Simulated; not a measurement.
All numbers below come from an electronic-structure code, DFT PBE, scalar-relativistic, plane waves, PAW. Settings: cutoff 420 eV, Γ-centred meshes spaced at most about 0.3 Å⁻¹, and about 0.25 Å⁻¹ or finer for metals (2π included), Gaussian smearing. No spin polarisation.

These are static total energies at zero pressure.

Question: Order these relaxed structures of LiY3 by energy, lowest first, with the energy over the lowest of them.
A.

```
CELL_PARAMETERS angstrom
3.06160 1.76762 8.00200
-3.06160 1.76762 8.00200
0.00000 -3.53523 8.00200
ATOMIC_POSITIONS crystal
Li 0.16675 0.16675 0.16675
Li 0.83325 0.83325 0.83325
Y 0.60918 0.94094 0.27498
Y 0.72502 0.39082 0.05906
Y 0.05906 0.72502 0.39082
Y 0.39082 0.05906 0.72502
Y 0.94094 0.27498 0.60918
Y 0.27498 0.60918 0.94094
```

B.

```
CELL_PARAMETERS angstrom
5.29753 0.00000 0.00000
-2.64876 4.58779 0.00000
0.00000 0.00000 5.29842
ATOMIC_POSITIONS crystal
Li 0.00000 0.00000 0.50000
Y 0.33333 0.66667 0.63028
Y 0.66667 0.33333 0.36972
Y 0.00000 0.00000 0.00000
```

Answer: A (0 meV/atom), B (353 meV/atom). Forms: A R-3; B P-3m1. Counting all near atoms (those within 1.25 times the shortest distance at each site; a plus sign parts nearer from farther groups; a slash parts the counts of unlike sites): A has Li 9, Y 11; B has Li 2+6, Y 2/9. Both come from invented guesses. The lowest form computed isn't among them: it has Li and Y ordered on fcc sites, space group P4/mmm (No. 123), 29.1 Å³/atom and lies 173 meV/atom below the best shown. Even the lowest of the cells shown lies +0.23 eV/atom against the elements.

Cells relaxed within their symmetry can be saddle points. Some types were kept out of the candidates beforehand, so the set may lack a known form.
